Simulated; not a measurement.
**MgGeSb2 (ordering on wurtzite): the band gap by level of theory**

All numbers come from a PAW code. (Calculated; non-magnetic; the phase may be known or hypothetical.)

MgGeSb2 as one 4-atom ordering (P3m1) on the wurtzite lattice, relaxed with r2SCAN. The symmetry is P3m1 (No. 156, trigonal); a = 4.454 Å, c = 7.430 Å in the conventional setting, 31.92 Å³ an atom. Mg has 4 Sb at 2.71–2.91 Å; Ge has 4 Sb at 2.59–2.79 Å; Sb has 3 Ge at 2.79 Å and 1 Mg at 2.91 Å; Sb has 1 Ge at 2.59 Å and 3 Mg at 2.71 Å.

On this one geometry the levels give:
```json
{"level": "LDA", "k mesh": "6×6×4", "gap (eV)": "none (overlap 0.48)", "kind": "–", "edges": "–", "least direct gap (eV)": "–", "rough cost": "23 core-seconds"}
{"level": "PBE", "k mesh": "6×6×4", "gap (eV)": "none (overlap 0.43)", "kind": "–", "edges": "–", "least direct gap (eV)": "–", "rough cost": "50 core-seconds"}
{"level": "PBE+SOC", "k mesh": "6×6×4", "gap (eV)": "none (overlap 0.28)", "kind": "–", "edges": "–", "least direct gap (eV)": "–", "rough cost": "120 core-seconds"}
{"level": "r2SCAN", "k mesh": "6×6×4", "gap (eV)": "none (overlap 0.33)", "kind": "–", "edges": "–", "least direct gap (eV)": "–", "rough cost": "50 core-seconds"}
```
All runs use a smearing of 0.02 eV.
Wave cutoffs: 420 eV, 500 eV (r2SCAN).
Points off the special ones are mesh points or PBE's searched band edges, reused at the other levels.
Costs come from shared machines and give only the order; PBE's includes the band path. The runs had 2 threads of Intel(R) Xeon(R) Processor @ 2.50GHz (Skylake/Cascade Lake) (shared host).

With r2SCAN the bands overlap by 0.33 eV (counted from 1, band 27 peaks at Γ and band 28 bottoms out at k = (0, 1/3, 1/4)): no gap. With PBE+SOC the bands overlap by 0.28 eV (counted from 1, band 54 peaks at Γ and band 55 bottoms out at k = (0, 1/3, 1/4)): no gap.

No level opens a gap, but no hybrid is among them, and semilocal functionals can close a real gap.

Only the levels marked +SOC include spin-orbit coupling.

Overlapping bands make a metal at that level, for which these meshes are coarse; small forces, stresses and energy differences are uncertain. A small overlap in a semilocal functional can be an artefact that a hybrid or GW lifts.

Coordinates of k points refer to the reciprocal vectors of the primitive cell of the runs.
